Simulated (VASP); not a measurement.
# PtS (F-43m) in VASP: notebook

The runs below take PtS through single point, with r2SCAN+U.

Program: VASP 6.6.1. These are calculated values, not measurements. Logs are shortened: lines on timing, memory, paths and dates and some standing lists are left out, and cuts for length are marked.

### 1 Starting point

The structure is cubic, space group F-43m (No. 216). The conventional cell has a = 5.791 Å, b = 5.791 Å, c = 5.791 Å, α = 90.00°, β = 90.00°, γ = 90.00°. Around Pt (site symmetry -43m) lie 4 S at 2.51 Å. S (site symmetry -43m) is surrounded by 4 Pt at 2.51 Å.

The cell comes from a database or a generator and needn't be the stable form of this composition.

### 2 Single point, r2SCAN+U, collinear spin, ferromagnetic start

Contents of INCAR:

```
ALGO = Normal
EDIFF = 1E-6
ENCUT = 520
ISIF = 2
ISMEAR = 0
ISPIN = 2
LASPH = True
LCHARG = False
LDAU = True
LDAUJ = 0 0
LDAUL = 2 -1
LDAUPRINT = 1
LDAUTYPE = 2
LDAUU = 8 0
LMAXMIX = 4
LMIXTAU = True
LORBIT = 11
LREAL = False
LWAVE = False
MAGMOM = 0.5 0
METAGGA = R2SCAN
NELM = 100
PREC = Accurate
SIGMA = 0.05
```

Contents of KPOINTS:

```
k-points
0
Gamma
  6 6 6
```

Contents of POSCAR:

```
PtS
1.0
    0.0000000000      2.8954083300      2.8954083300
    2.8954083300      0.0000000000      2.8954083300
    2.8954083300      2.8954083300      0.0000000000
Pt S
1 1
Direct
    0.0000000000      0.0000000000      0.0000000000
    0.2500000000      0.2500000000      0.2500000000
```

Potentials or basis: VASP PAW PBE potentials, release 64 (Pt, S).

Command:

```sh
> cat potpaw_PBE.64/Pt/POTCAR potpaw_PBE.64/S/POTCAR > POTCAR
> mpirun -np 1 vasp_std > vasp.out
```

OUTCAR:

```text
EDIFF = 1E-6
   ENCUT = 520
   ISIF = 2
   ISMEAR = 0
   ISPIN = 2
   LASPH = True
   LORBIT = 11
   LREAL = False
   METAGGA = R2SCAN
   NELM = 100
   PREC = Accurate

 ion  position               nearest neighbor table
   1  0.000  0.000  0.000-   2 2.51   2 2.51   2 2.51   2 2.51
   2  0.250  0.250  0.250-   1 2.51   1 2.51   1 2.51   1 2.51

  LATTYP: Found a face centered cubic cell.
 ALAT       =     5.7908166600

  Lattice vectors:

 A1 = (   0.0000000000,   2.8954083300,   2.8954083300)
 A2 = (   2.8954083300,   0.0000000000,   2.8954083300)
 A3 = (   2.8954083300,   2.8954083300,   0.0000000000)

Analysis of symmetry for initial positions (statically):
=====================================================================
 Subroutine PRICEL returns:
 Original cell was already a primitive cell.

 Routine SETGRP: Setting up the symmetry group for a
 face centered cubic supercell.

 Subroutine GETGRP returns: Found 24 space group operations
 (whereof 24 operations were pure point group operations)
 out of a pool of 48 trial point group operations.

The static configuration has the point symmetry T_d .

Analysis of symmetry for dynamics (positions and initial velocities):
=====================================================================
 Subroutine PRICEL returns:
 Original cell was already a primitive cell.

 Routine SETGRP: Setting up the symmetry group for a
 face centered cubic supercell.

 Subroutine GETGRP returns: Found 24 space group operations
 (whereof 24 operations were pure point group operations)
 out of a pool of 48 trial point group operations.

The dynamic configuration has the point symmetry T_d .

Analysis of structural, dynamic, and magnetic symmetry:
=====================================================================
 Subroutine PRICEL returns:
 Original cell was already a primitive cell.

 Routine SETGRP: Setting up the symmetry group for a
 face centered cubic supercell.

 Subroutine GETGRP returns: Found 24 space group operations
 (whereof 24 operations were pure point group operations)
 out of a pool of 48 trial point group operations.

The overall configuration has the point symmetry T_d .

 Subroutine INISYM returns: Found 24 space group operations
 (whereof 24 operations are pure point group operations),
 and found     1 'primitive' translations

----------------------------------------------------------------------------------------

                                     Primitive cell

  volume of cell :      48.5467

  direct lattice vectors                    reciprocal lattice vectors
     0.000000000  2.895408330  2.895408330    -0.172687215  0.172687215  0.172687215
     2.895408330  0.000000000  2.895408330     0.172687215 -0.172687215  0.172687215
     2.895408330  2.895408330  0.000000000     0.172687215  0.172687215 -0.172687215

  length of vectors
     4.094725729  4.094725729  4.094725729     0.299103030  0.299103030  0.299103030

  position of ions in fractional coordinates (direct lattice)
     0.000000000  0.000000000  0.000000000
     0.250000000  0.250000000  0.250000000

  ion indices of the primitive-cell ions
   primitive index   ion index
                 1           1
                 2           2

----------------------------------------------------------------------------------------

 KPOINTS: k-points

Automatic generation of k-mesh.
 Grid dimensions read from file:
 generate k-points for:    6    6    6

 Generating k-lattice:

  Cartesian coordinates                     Fractional coordinates (reciprocal lattice)
    -0.028781202  0.028781202  0.028781202     0.166666667  0.000000000  0.000000000
     0.028781202 -0.028781202  0.028781202     0.000000000  0.166666667  0.000000000
     0.028781202  0.028781202 -0.028781202     0.000000000  0.000000000  0.166666667

[... 96 lines left out ...]
  free energy    TOTEN  =       -58.55620884 eV

  energy without entropy =      -58.55372561  energy(sigma->0) =      -58.55496723

atom =   1  type =  1  l = 2

 onsite density matrix

spin component  1

  0.8829  0.0000 -0.0000  0.0000  0.0000
  0.0000  0.8829  0.0000  0.0000 -0.0000
 -0.0000  0.0000  0.9570 -0.0000  0.0000
  0.0000  0.0000 -0.0000  0.8829 -0.0000
  0.0000 -0.0000  0.0000 -0.0000  0.9570

spin component  2

  0.8144  0.0000 -0.0000 -0.0000 -0.0000
  0.0000  0.8144  0.0000 -0.0000 -0.0000
 -0.0000  0.0000  0.9409 -0.0000 -0.0000
 -0.0000 -0.0000 -0.0000  0.8144 -0.0000
 -0.0000 -0.0000 -0.0000 -0.0000  0.9409

 occupancies and eigenvectors

  o =  0.8144  v =  0.0000  0.0000  0.0000  0.0000  0.0000  1.0000  0.0000  0.0000  0.0000  0.0000      0.0000  0.0000  0.0000  0.0000  0.0000  0.0000  0.0000  0.0000  0.0000  0.0000
  o =  0.8144  v =  0.0000  0.0000  0.0000  0.0000  0.0000  0.0000  0.9995 -0.0000  0.0303  0.0000      0.0000  0.0000  0.0000  0.0000  0.0000  0.0000  0.0000  0.0000  0.0000  0.0000
  o =  0.8144  v =  0.0000  0.0000  0.0000  0.0000  0.0000  0.0000 -0.0303  0.0000  0.9995  0.0000      0.0000  0.0000  0.0000  0.0000  0.0000  0.0000  0.0000  0.0000  0.0000  0.0000
  o =  0.8829  v =  1.0000  0.0000  0.0000  0.0000  0.0000  0.0000  0.0000  0.0000  0.0000  0.0000      0.0000  0.0000  0.0000  0.0000  0.0000  0.0000  0.0000  0.0000  0.0000  0.0000
  o =  0.8829  v =  0.0000  0.0348 -0.0000  0.9994  0.0000  0.0000  0.0000  0.0000  0.0000  0.0000      0.0000  0.0000  0.0000  0.0000  0.0000  0.0000  0.0000  0.0000  0.0000  0.0000
  o =  0.8829  v =  0.0000 -0.9994  0.0000  0.0348 -0.0000  0.0000  0.0000  0.0000  0.0000  0.0000      0.0000  0.0000  0.0000  0.0000  0.0000  0.0000  0.0000  0.0000  0.0000  0.0000
  o =  0.9409  v =  0.0000  0.0000  0.0000  0.0000  0.0000  0.0000  0.0000  0.4960  0.0000 -0.8683      0.0000  0.0000  0.0000  0.0000  0.0000  0.0000  0.0000  0.0000  0.0000  0.0000
  o =  0.9409  v =  0.0000  0.0000  0.0000  0.0000  0.0000  0.0000 -0.0000 -0.8683  0.0000 -0.4960      0.0000  0.0000  0.0000  0.0000  0.0000  0.0000  0.0000  0.0000  0.0000  0.0000
  o =  0.9570  v =  0.0000  0.0000  0.9890  0.0000  0.1477  0.0000  0.0000  0.0000  0.0000  0.0000      0.0000  0.0000  0.0000  0.0000  0.0000  0.0000  0.0000  0.0000  0.0000  0.0000
  o =  0.9570  v =  0.0000 -0.0000 -0.1477 -0.0000  0.9890  0.0000  0.0000  0.0000  0.0000  0.0000      0.0000  0.0000  0.0000  0.0000  0.0000  0.0000  0.0000  0.0000  0.0000  0.0000

 number of electron      15.9999997 magnetization       0.3786649

 Free energy of the ion-electron system (eV)
  ---------------------------------------------------
  ext. energy  EPLUGINS =         0.00000000
  ---------------------------------------------------
  free energy    TOTEN  =       -53.77786220 eV

  energy without entropy =      -53.77389487  energy(sigma->0) =      -53.77587853

 E-fermi :   2.9206     XC(G=0): -10.0385

 val. band max:        2.9019277715   @ k =   0.5000   0.1667   0.0000
 cond. band min:       3.0338977001   @ k =  -0.3333   0.3333   0.0000
 fundamental gap:      0.1319699286
 Fermi energy:         2.9206091303

 spin component 1

 k-point     1 :       0.0000    0.0000    0.0000
  band No.  band energies     occupation
      1     -10.8692      1.00000
      2      -2.7214      1.00000
      3      -2.7214      1.00000
      4      -2.7214      1.00000
      5      -1.1054      1.00000
      6      -1.1054      1.00000
      7       4.4212      0.00000
      8       4.4212      0.00000
      9       4.4212      0.00000
     10       4.7989      0.00000
     11      11.2669      0.00000
     12      11.2669      0.00000
[... 211 lines left out ...]
 k-point    16 :      -0.3333    0.5000    0.1667
  band No.  band energies     occupation
      1     -10.3793      1.00000
      2      -2.6508      1.00000
      3      -1.7536      1.00000
      4      -1.6808      1.00000
      5      -0.8664      1.00000
      6      -0.2457      1.00000
      7       0.2127      1.00000
      8       1.2196      1.00000
      9       2.0649      1.00000
     10       9.0271      0.00000
     11       9.4099      0.00000
     12      12.3429      0.00000
 Fermi energy:         2.9206091303

 spin component 2

 k-point     1 :       0.0000    0.0000    0.0000
  band No.  band energies     occupation
      1     -10.6812      1.00000
      2      -2.2019      1.00000
      3      -2.2019      1.00000
      4      -2.2019      1.00000
      5      -0.8815      1.00000
      6      -0.8815      1.00000
      7       4.9141      0.00000
      8       4.9141      0.00000
      9       4.9141      0.00000
     10       4.9263      0.00000
     11      11.3397      0.00000
     12      11.3397      0.00000
[... 211 lines left out ...]
 k-point    16 :      -0.3333    0.5000    0.1667
  band No.  band energies     occupation
      1     -10.1376      1.00000
      2      -2.4454      1.00000
      3      -1.4872      1.00000
      4      -1.1501      1.00000
      5      -0.4367      1.00000
      6      -0.0249      1.00000
      7       0.8614      1.00000
      8       1.6669      1.00000
      9       2.4436      1.00000
     10       9.2348      0.00000
     11       9.5895      0.00000
     12      12.4553      0.00000

------------------------ aborting loop because EDIFF is reached ----------------------------------------

  FORCE on cell =-STRESS in cart. coord.  units (eV):
  Direction    XX          YY          ZZ          XY          YZ          ZX
  --------------------------------------------------------------------------------------
  -------------------------------------------------------------------------------------
  Total       -5.6932770     -5.6932770     -5.6932770      0.0000000     -0.0000000      0.0000000
  in kB     -187.8942309   -187.8942309   -187.8942309      0.0000000     -0.0000000      0.0000000
  external PRESSURE =    -187.8942309 kB  Pullay stress =       0.0000000 kB

 VOLUME and BASIS-vectors are now :
 -----------------------------------------------------------------------------
  energy-cutoff  :      520.00
  volume of cell :       48.55
      direct lattice vectors                 reciprocal lattice vectors
     0.000000000  2.895408330  2.895408330    -0.172687215  0.172687215  0.172687215
     2.895408330  0.000000000  2.895408330     0.172687215 -0.172687215  0.172687215
     2.895408330  2.895408330  0.000000000     0.172687215  0.172687215 -0.172687215

 POSITION                                       TOTAL-FORCE (eV/Angst)
 -----------------------------------------------------------------------------------
      0.00000      0.00000      0.00000         0.000000      0.000000     -0.000000
      1.44770      1.44770      1.44770        -0.000000     -0.000000      0.000000
 -----------------------------------------------------------------------------------
    total drift:                                0.000001      0.000001      0.000001

  FREE ENERGIE OF THE ION-ELECTRON SYSTEM (eV)
  ---------------------------------------------------
  free  energy   TOTEN  =       -53.7778621971 eV

  energy  without entropy=      -53.7738948668  energy(sigma->0) =      -53.77587853

 total charge

# of ion       s       p       d       tot
------------------------------------------
    1        0.461   0.310   8.818   9.590
    2        1.351   2.127   0.000   3.478
--------------------------------------------------
tot          1.813   2.437   8.818  13.068

 magnetization (x)

# of ion       s       p       d       tot
------------------------------------------
    1       -0.002   0.014   0.237   0.249
    2        0.006   0.099   0.000   0.105
--------------------------------------------------
tot          0.005   0.113   0.237   0.355
```

It took 66 s on 1 thread of Intel Xeon Platinum 8559C (Emerald Rapids), shared host; peak memory 0.2 GiB.

What came out:

```
Free energy                                           : -53.7779 eV
Pressure                                              : -18.8 GPa
Band gap on the k mesh                                : none (metal or under the smearing width)
Net moment                                            : 0.38 μB per cell
Site moments                                          : Pt +0.25; S +0.10 μB
Valence electrons inside the program's atomic spheres : Pt 9.59; S 3.48
```

Eigenvalues of the final occupation matrices:
```tsv
site	spin	trace	eigenvalues
site 1 d	1	4.56	0.88 0.88 0.88 0.96 0.96
site 1 d	2	4.33	0.81 0.81 0.81 0.94 0.94
```

Caveat: the PAW data sets were made with another functional, which shifts forces and pressure a little. The run has no spin-orbit coupling, so splittings on Pt are missing.

### 3 Single point, r2SCAN+U, collinear spin, ferromagnetic start

Contents of INCAR:

```
  ALGO = Normal
  EDIFF = 1E-7
  ENCUT = 520
  ISIF = 2
  ISMEAR = 0
  ISPIN = 2
  LASPH = True
  LCHARG = True
  LDAU = True
  LDAUJ = 0 0
  LDAUL = 2 -1
  LDAUPRINT = 1
  LDAUTYPE = 2
  LDAUU = 8 0
  LELF = True
  LMAXMIX = 4
  LMIXTAU = True
  LORBIT = 11
  LREAL = False
  LVHAR = True
  LWAVE = False
  MAGMOM = 0.5 0
  METAGGA = R2SCAN
  NBANDS = 19
  NELM = 80
  PREC = Accurate
  SIGMA = 0.05
```

KPOINTS is that of step 2.

POSCAR is that of step 2.

Potentials or basis: VASP PAW PBE potentials, release 64 (Pt, S).

Command:

```sh
> cat potpaw_PBE.64/Pt/POTCAR potpaw_PBE.64/S/POTCAR > POTCAR
> mpirun -np 1 vasp_std > vasp.out
```

It took 2 min on 1 thread of Intel Xeon Platinum 8559C (Emerald Rapids), shared host; peak memory 0.21 GiB.

It converged, with:

| Item | Value |
| --- | --- |
| Free energy | -53.7779 eV |
| Pressure | -18.8 GPa |
| Band gap on the k mesh | none (metal or under the smearing width) |
| Net moment | 0.37 μB per cell |
| Site moments | Pt +0.24; S +0.10 μB |
| Valence electrons inside the program's atomic spheres | Pt 9.59; S 3.48 |

Levels at points of the mesh, in eV from the Fermi level:
Spin up:
| k point | band 5 | band 6 | band 7 | band 8 | band 9 | band 10 | band 11 | band 12 |
| --- | --- | --- | --- | --- | --- | --- | --- | --- |
| (0.00, 0.00, 0.00) | -4.02 | -4.02 | 1.50 | 1.50 | 1.50 | 1.88 | 8.35 | 8.35 |
| (0.50, 0.00, 0.00) | -3.78 | -3.78 | -2.98 | 0.34 | 0.34 | 4.02 | 8.42 | 8.91 |
| (0.50, 0.50, 0.00) | -3.71 | -3.12 | -2.73 | -1.22 | -1.22 | 5.55 | 5.75 | 9.92 |
Spin down:
| k point | band 3 | band 4 | band 5 | band 6 | band 7 | band 8 | band 9 | band 10 | band 11 | band 12 |
| --- | --- | --- | --- | --- | --- | --- | --- | --- | --- | --- |
| (0.00, 0.00, 0.00) | -5.13 | -5.13 | -3.81 | -3.81 | 1.99 | 1.99 | 1.99 | 2.01 | 8.42 | 8.42 |
| (0.50, 0.00, 0.00) | -4.95 | -4.49 | -3.44 | -3.44 | -2.26 | 0.76 | 0.76 | 4.17 | 8.57 | 9.03 |
| (0.50, 0.50, 0.00) | -4.02 | -4.02 | -3.49 | -2.57 | -2.44 | -0.79 | -0.79 | 5.71 | 5.94 | 10.03 |

Eigenvalues of the final occupation matrices:
```tsv
site	spin	trace	eigenvalues
site 1 d	1	4.56	0.88 0.88 0.88 0.96 0.96
site 1 d	2	4.33	0.81 0.81 0.81 0.94 0.94
```

Caveat: the PAW data sets were made with another functional, which shifts forces and pressure a little. Spin-orbit coupling is left out, which matters for the levels of Pt.
